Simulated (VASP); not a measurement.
# HgTe: surface energy

HgTe, slab, 18 atoms in the cell. RPBE; PAW potentials Hg, Te (PBE set).

Crystal: HgTe, F-43m; Vacuum (Å): 20; k-point spacing in the plane (1/Å): 0.2; Face: (1 1 0); Atomic planes: 9; Starting cell: bulk cell relaxed first with the same functional.

## Input

INCAR.step1:
```
PREC     = Accurate       # precision mode
ENCUT    = 420            # plane-wave cutoff, eV
EDIFF    = 1E-7           # SCF threshold, eV
ISMEAR   = 0              # smearing method
SIGMA    = 0.02           # smearing width, eV
LREAL    = False          # projectors in reciprocal space
LASPH    = True           # aspherical terms in the spheres
ALGO     = Normal         # electronic algorithm
NELM     = 120            # most SCF steps
LWAVE    = False          # write WAVECAR
LCHARG   = False          # write CHGCAR
GGA      = RP             # functional
KPAR     = 8             
```

INCAR.step2, as INCAR.step1 but for:
```
+ LVHAR = True
+ LVACPOTAV = True
+ LDIPOL = True
+ IDIPOL = 3
+ DIPOL = 0.5 0.5 0.5
```

KPOINTS.step1:
```
Automatic mesh
0
Gamma
  7 5 22
  0 0 0
```

KPOINTS.step2:
```
Automatic mesh
0
Gamma
  7 5 1
  0 0 0
```

POSCAR.step1:
```
HgTe
1.0
    4.7678095692      0.0000000000      0.0000000000
    0.0000000000      6.7427009557      0.0000000000
    2.3839047846      3.3713504779      2.3839047846
Hg Te
1 1
Direct
    0.0000000000      0.0000000000      0.0000000000
    0.5000000000      0.7500000000      0.0000000000
```

POSCAR.step2:
```
HgTe
1.0
    4.7678095692      0.0000000000      0.0000000000
    0.0000000000      6.7427009557      0.0000000000
    0.0000000000      0.0000000000     39.0712382784
Hg Te
9 9
Direct
    0.2500000000      0.2500000000      0.2559427456
    0.7500000000      0.7500000000      0.3169570592
    0.2500000000      0.2500000000      0.3779713729
    0.7500000000      0.7500000000      0.4389856864
    0.2500000000      0.2500000000      0.5000000000
    0.7500000000      0.7500000000      0.5610143136
    0.2500000000      0.2500000000      0.6220286271
    0.7500000000      0.7500000000      0.6830429408
    0.2500000000      0.2500000000      0.7440572544
    0.7500000000      0.0000000000      0.2559427456
    0.2500000000      0.5000000000      0.3169570592
    0.7500000000      0.0000000000      0.3779713729
    0.2500000000      0.5000000000      0.4389856864
    0.7500000000      0.0000000000      0.5000000000
    0.2500000000      0.5000000000      0.5610143136
    0.7500000000      0.0000000000      0.6220286271
    0.2500000000      0.5000000000      0.6830429408
    0.7500000000      0.0000000000      0.7440572544
```

Commands (each step's output is kept before the next begins):
```
cat potpaw_PBE.64/Hg/POTCAR potpaw_PBE.64/Te/POTCAR > POTCAR
cp INCAR.step1 INCAR
cp KPOINTS.step1 KPOINTS
cp POSCAR.step1 POSCAR
mpirun -np 8 vasp_std > vasp.out
rm WAVECAR CHG
cp INCAR.step2 INCAR
cp KPOINTS.step2 KPOINTS
cp POSCAR.step2 POSCAR
mpirun -np 8 vasp_std > vasp.out
```

## Result

- Surface energy, atoms not relaxed (J/m²): 0.25
- Work function, upper and lower face (eV): 4.87, 4.87

Work function: 4.87 eV on both faces.

Limits: The face is cut as in the bulk; no reconstruction is tried; the atoms keep their starting positions, so the number serves for convergence, not as the relaxed result; spin-orbit coupling, left out here, moves the band edges of Hg compounds by some tenths of an eV; band edges are those on the mesh, and even and odd meshes hold different points.

VASP 6.6.1 took 619 s on 8 cores (Intel Xeon Platinum 8375C @ 2.90GHz (Ice Lake)), a shared host.
